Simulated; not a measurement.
A strain series on a free-standing Janus 2H monolayer of ZrOSe with PBE; the unstrained cell is the r2SCAN minimum. The cell comes from a prototype generator: it can be a known phase or a hypothetical one. Spin polarisation is off.

Input of the unstrained run:
```yaml
crystal:
  lattice:
    - [3.3919778595, 0.0, 0.0]
    - [-1.6959889297, 2.9375389954, 0.0]
    - [0.0, 0.0, 30.5140060408]
  atoms:
    - { symbol: Zr, position: [0.3333333333, 0.6666666667, 0.3052946772] }
    - { symbol: O, position: [0.6666666667, 0.3333333333, 0.3354469092] }
    - { symbol: Se, position: [0.6666666667, 0.3333333333, 0.2440979841] }
  periodic: [true, true, false]
kpoints:
  mp_grid: { grid: [12, 12, 1] }
  band_path:
    path:
      - [0.0, 0.0, 0.0]
      - [0.5, 0.0, 0.0]
      - [0.3333333333, 0.3333333333, 0.0]
      - [0.4, 0.0, 0.0]
    npoints: 1
hamiltonian:
  xc: pbe
scf:
  occupations: { method: fermi_dirac, width: 0.02 }
  n_extra_bands: 4
output:
  forces: true
  stress: true
  eigenvalues: true
```

Its main results, and the levels near the gap at the points of the path (eV from the Fermi energy, bands numbered from 0, names kept under strain):
```
Crystal: 3 atoms, lattice volume = 304.044 Å³
Basis set: ecut = 420 eV, 5957 PW (Γ)
Symmetry: 6 space group operations
Space group: P3m1 (ITA 156)
k-points: 19 of 144 (time reversal used)
Free energy (F): -10223.702939 eV
Fermi energy:    -5.199347 eV
--- Forces (eV/Å), atoms counted from 1 ---
  atom   1  Zr      0.00000      0.00000      0.16451
  atom   2  O       0.00000      0.00000      0.11214
  atom   3  Se      0.00000      0.00000    -0.27669
--- 2D stress c σ (N/m, compression-positive) ---
        0.485271       0.000000       0.000000
        0.000000       0.485271       0.000000
        0.000000       0.000000       0.000000
  P = ½ c Tr σ = 0.4853 N/m
```
```tsv
point	band_14	band_15	band_16	band_17	band_18	band_19
Γ	-2.107	-0.288	-0.288	1.737	3.253	3.386
M	-4.174	-1.324	-0.930	0.406	2.900	3.579
K	-3.573	-2.944	-1.323	0.291	2.448	3.838
(0.400,0,0)	-3.868	-1.381	-0.920	0.391	2.919	3.477
```

Another run changes these blocks:
```yaml
crystal:
  lattice:
    - [3.4089377488, 0.0, 0.0]
    - [-1.7044688744, 2.9375389954, 0.0]
    - [0.0, 0.0, 30.5140060408]
  atoms:
    - { symbol: Zr, position: [0.3331236451, 0.6662472902, 0.305302859] }
    - { symbol: O, position: [0.6665512179, 0.3331024359, 0.335385477] }
    - { symbol: Se, position: [0.6669918036, 0.3339836072, 0.2441512346] }
  periodic: [true, true, false]
output:
  forces: true
  stress: true
  eigenvalues: true
  write_density: true
  write_potential: true
  elf: true
  volumetric_format: npy
```

```
Crystal: 3 atoms, lattice volume = 305.564 Å³
Basis set: ecut = 420 eV, 5965 PW (Γ)
Symmetry: 2 space group operations
Space group: Cm (ITA 8)
k-points: 43 of 144 (time reversal used)
Free energy (F): -10223.702941 eV
Fermi energy:    -5.207472 eV
--- Forces (eV/Å), atoms counted from 1 ---
  atom   1  Zr      0.00000    -0.00673      0.16695
  atom   2  O       0.00000      0.00427      0.10802
  atom   3  Se      0.00000      0.00246    -0.27496
--- 2D stress c σ (N/m, compression-positive) ---
       -0.114999       0.000000       0.000000
        0.000000       0.241644       0.000000
        0.000000       0.000000       0.000000
  P = ½ c Tr σ = 0.0633 N/m
```
```tsv
point	band_14	band_15	band_16	band_17	band_18	band_19
Γ	-2.076	-0.321	-0.280	1.745	3.233	3.359
M	-4.145	-1.309	-0.925	0.414	2.880	3.551
K	-3.556	-2.925	-1.300	0.295	2.433	3.829
(0.400,0,0)	-3.843	-1.363	-0.915	0.401	2.907	3.458
```

Task: Which strain is this, and what did it do?

Result: Uniaxial +0.5 % along x, other directions held, atoms relaxed again. PBE: the gap goes from 0.579 to 0.575 eV (-0.004 eV).

Uniaxial -2.5 % along y, other directions held. The input changes in these blocks:
```yaml
crystal:
  lattice:
    - [3.3919778595, 0.0, 0.0]
    - [-1.6959889297, 2.8641005205, 0.0]
    - [0.0, 0.0, 30.5140060408]
  atoms:
    - { symbol: Zr, position: [0.3316190844, 0.6632381689, 0.3052360409] }
    - { symbol: O, position: [0.666704302, 0.3334086041, 0.3357823898] }
    - { symbol: Se, position: [0.6683432802, 0.3366865603, 0.2438211399] }
  periodic: [true, true, false]
kpoints:
  mp_grid: { grid: [12, 12, 1] }
  band_path:
    path:
      - [0.0, 0.0, 0.0]
      - [0.5, 0.0, 0.0]
      - [0.3333333333, 0.3333333333, 0.0]
      - [0.4, 0.0, 0.0]
      - [0.348958, 0.322917, 0.0]
    npoints: 1
```

```
Crystal: 3 atoms, lattice volume = 296.443 Å³
Basis set: ecut = 420 eV, 5841 PW (Γ)
Symmetry: 2 space group operations
Space group: Cm (ITA 8)
k-points: 43 of 144 (time reversal used)
Free energy (F): -10223.674907 eV
Fermi energy:    -5.086052 eV
--- Forces (eV/Å), atoms counted from 1 ---
  atom   1  Zr      0.00000    -0.02137      0.16011
  atom   2  O       0.00000      0.01251      0.13027
  atom   3  Se      0.00000      0.00885    -0.29039
--- 2D stress c σ (N/m, compression-positive) ---
        1.856723       0.000000       0.000000
        0.000000       3.596654       0.000000
        0.000000       0.000000       0.000000
  P = ½ c Tr σ = 2.7267 N/m
```
```tsv
point	band_14	band_15	band_16	band_17	band_18	band_19
Γ	-2.342	-0.416	-0.178	1.612	3.283	3.355
M	-4.370	-1.552	-0.859	0.259	2.919	3.582
K	-3.735	-3.119	-1.522	0.202	2.449	3.800
(0.400,0,0)	-4.077	-1.608	-0.850	0.240	2.902	3.514
(0.349,0.323,0)	-3.729	-3.109	-1.527	0.200	2.451	3.787
```

PBE: the gap goes from 0.579 to 0.378 eV (-0.201 eV); the edges go from Γ → K to Γ → (0.349, 0.323, 0).

Another run changes these blocks:
```yaml
crystal:
  lattice:
    - [3.307178413, 0.0, 0.0]
    - [-1.6535892065, 2.8641005205, 0.0]
    - [0.0, 0.0, 30.5140060408]
  atoms:
    - { symbol: Zr, position: [0.3333333333, 0.6666666667, 0.3051700836] }
    - { symbol: O, position: [0.6666666667, 0.3333333333, 0.3361497706] }
    - { symbol: Se, position: [0.6666666667, 0.3333333333, 0.2435197163] }
  periodic: [true, true, false]
```

```
Crystal: 3 atoms, lattice volume = 289.031 Å³
Basis set: ecut = 420 eV, 5741 PW (Γ)
Symmetry: 6 space group operations
Space group: P3m1 (ITA 156)
k-points: 19 of 144 (time reversal used)
Free energy (F): -10223.626039 eV
Fermi energy:    -5.082578 eV
--- Forces (eV/Å), atoms counted from 1 ---
  atom   1  Zr      0.00000      0.00000      0.15394
  atom   2  O       0.00000      0.00000      0.14972
  atom   3  Se      0.00000      0.00000    -0.30368
--- 2D stress c σ (N/m, compression-positive) ---
        5.160779       0.000000       0.000000
        0.000000       5.160779       0.000000
        0.000000       0.000000       0.000000
  P = ½ c Tr σ = 5.1608 N/m
```
```tsv
point	band_14	band_15	band_16	band_17	band_18	band_19
Γ	-2.471	-0.194	-0.194	1.591	3.427	3.529
M	-4.472	-1.596	-0.853	0.263	3.064	3.766
K	-3.789	-3.187	-1.616	0.212	2.567	3.885
(0.400,0,0)	-4.177	-1.664	-0.840	0.229	2.993	3.659
```

Task: Which strain is this, and what did it do?

Result: In-plane biaxial -2.5 %, atoms relaxed again. PBE: the gap goes from 0.579 to 0.405 eV (-0.174 eV).

Another run changes these blocks:
```yaml
crystal:
  lattice:
    - [3.3919778595, -0.0847994465, 0.0]
    - [-1.7694274046, 2.9799387187, 0.0]
    - [0.0, 0.0, 30.5140060408]
  atoms:
    - { symbol: Zr, position: [0.3382636902, 0.6677043362, 0.3052750048] }
    - { symbol: O, position: [0.6686218373, 0.3341644987, 0.3354644527] }
    - { symbol: Se, position: [0.6597811392, 0.3314644984, 0.244100113] }
  periodic: [true, true, false]
kpoints:
  mp_grid: { grid: [12, 12, 1] }
  band_path:
    path:
      - [0.0, 0.0, 0.0]
      - [0.5, 0.0, 0.0]
      - [0.3333333333, 0.3333333333, 0.0]
      - [0.4, 0.0, 0.0]
      - [0.333333, 0.354167, 0.0]
    npoints: 1
output:
  forces: true
  stress: true
  eigenvalues: true
  write_density: true
  write_potential: true
  elf: true
  volumetric_format: npy
```

```
Crystal: 3 atoms, lattice volume = 303.854 Å³
Basis set: ecut = 420 eV, 5963 PW (Γ)
Symmetry: 1 space group operations
Space group: P1 (ITA 1)
k-points: 74 of 144 (time reversal used)
Free energy (F): -10223.675355 eV
Fermi energy:    -5.095497 eV
--- Forces (eV/Å), atoms counted from 1 ---
  atom   1  Zr      0.04355    -0.00132      0.16724
  atom   2  O     -0.02862      0.00121      0.11319
  atom   3  Se    -0.01492      0.00011    -0.28045
--- 2D stress c σ (N/m, compression-positive) ---
        0.372633       1.775284       0.000000
        1.775284       0.725439       0.000000
        0.000000       0.000000       0.000000
  P = ½ c Tr σ = 0.5490 N/m
```
```tsv
point	band_14	band_15	band_16	band_17	band_18	band_19
Γ	-2.221	-0.609	-0.177	1.614	3.149	3.199
M	-4.325	-1.358	-1.279	0.355	2.770	3.438
K	-3.686	-3.055	-1.431	0.198	2.336	3.708
(0.400,0,0)	-3.983	-1.398	-1.297	0.321	2.773	3.333
(1/3,0.354,0)	-3.667	-3.030	-1.445	0.194	2.341	3.674
```

Task: Which strain is this, and what did it do?

Result: Xy shear, engineering strain (angle) -5.0 %, atoms relaxed again. PBE: the gap goes from 0.579 to 0.371 eV (-0.208 eV); the edges go from Γ → K to Γ → (1/3, 0.354, 0).

The runs are scalar-relativistic, without spin-orbit coupling.

For some runs the program warns that the potential is rough where the density is thin, which bears on empty states near the vacuum.

Run times: 5 timed runs behind this (PBE single point; inputs of 3 atoms) took 11 to 39 s of wall time each (median 22 s), on 4 threads of Intel Xeon at 2.5 GHz (Skylake/Cascade Lake). Launch command: `dft run input.yaml --threads 4 --pin off --max-ram 5529MiB --backend cpu --events-out ev --progress --plain --runs-dir out`. The hosts were shared, so the times are rough. The program was a development build.
